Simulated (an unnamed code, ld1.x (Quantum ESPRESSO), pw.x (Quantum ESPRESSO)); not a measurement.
## Equation-of-state test of one PAW potential (chromium (Cr))

```
Element                 : Cr
Generator               : ld1.x (Quantum ESPRESSO) 7.5
Type                    : PAW
Functional              : PBE
Relativity              : scalar-relativistic
Frozen core             : [Ne]
Valence charge          : 14
Reference configuration : 3s2 3p6 3d5 4s1 4p0
Partial waves           : 3s (bound): rcut 1.25, rcutus 1.70 bohr; 4s (bound): rcut 1.25, rcutus 1.70 bohr; 3p (bound): rcut 1.50, rcutus 1.70 bohr; 4p (bound, empty): rcut 1.50, rcutus 1.70 bohr; 3d (bound): rcut 1.60, rcutus 2.10 bohr; 3d channel at 1.45 Ry: rcut 1.60, rcutus 2.10 bohr
Local potential         : all-electron potential smoothed inside 1.30 bohr (lloc = -1)
Core correction         : a·sin(br)/r model core inside 1.15 bohr
Augmentation charge     : BESSEL, radius 0.90 bohr
```

Crystal test: bcc Cr in pw.x 7.5, no spin, 16³ k-points, Fermi–Dirac smearing 0.01 Ry, cutoffs 45/380 Ry. The lattice is a test structure that the element need not adopt, and mesh and smearing are coarse. Spin polarisation and strong correlation are left out, which matters for this element.

pw.x input:

```
&control
  calculation='scf', prefix='x', pseudo_dir='./', outdir='./tmp', tstress=.true., disk_io='low'
/
&system
  ibrav=0, nat=1, ntyp=1, ecutwfc=45, ecutrho=380, nbnd=15,
  occupations='smearing', smearing='fd', degauss=0.01
/
&electrons
  conv_thr=1e-09, mixing_beta=0.4, electron_maxstep=70
/
ATOMIC_SPECIES
Cr 1.0 Cr.UPF
CELL_PARAMETERS angstrom
  -1.42510002 1.42510002 1.42510002
  1.42510002 -1.42510002 1.42510002
  1.42510002 1.42510002 -1.42510002
ATOMIC_POSITIONS crystal
Cr 0.0000 0.0000 0.0000
K_POINTS automatic
16 16 16 0 0 0
```

```bash
pw.x < Cr.scf.in > Cr.scf.out
```

Problem. How does the run end?

Solution. Failed (cdiaghg: S matrix not positive definite). The atomic test gives a lowest overlap eigenvalue of -75.88 in the p channel. The ghost test of this file was not conclusive. Its overlap operator is not positive definite. Atomic configuration tests: test run stopped at test 3 of 7 (negative rho), 1 before it not solved. The logarithmic derivative shows an extra or strongly shifted pseudo pole above the reference energy (p near 0.65 Ry). The log shows:

```
Message from routine setup:
     using ibrav=0 with symmetry is DISCOURAGED, use correct ibrav instead
     lattice parameter (alat)  =       4.6645  a.u.
     unit-cell volume          =      78.1255 (a.u.)^3
     number of electrons       =        14.00
     number of Kohn-Sham states=           15
     kinetic-energy cutoff     =      45.0000  Ry
     charge density cutoff     =     380.0000  Ry
     scf convergence threshold =      1.0E-09
     Exchange-correlation= SLA  PW   PBX  PBC
     number of k points=   145  Fermi-Dirac smearing, width (Ry)=  0.0100
     iteration #  1     ecut=    45.00 Ry     beta= 0.40
     Error in routine cdiaghg (47):
     S matrix not positive definite
```
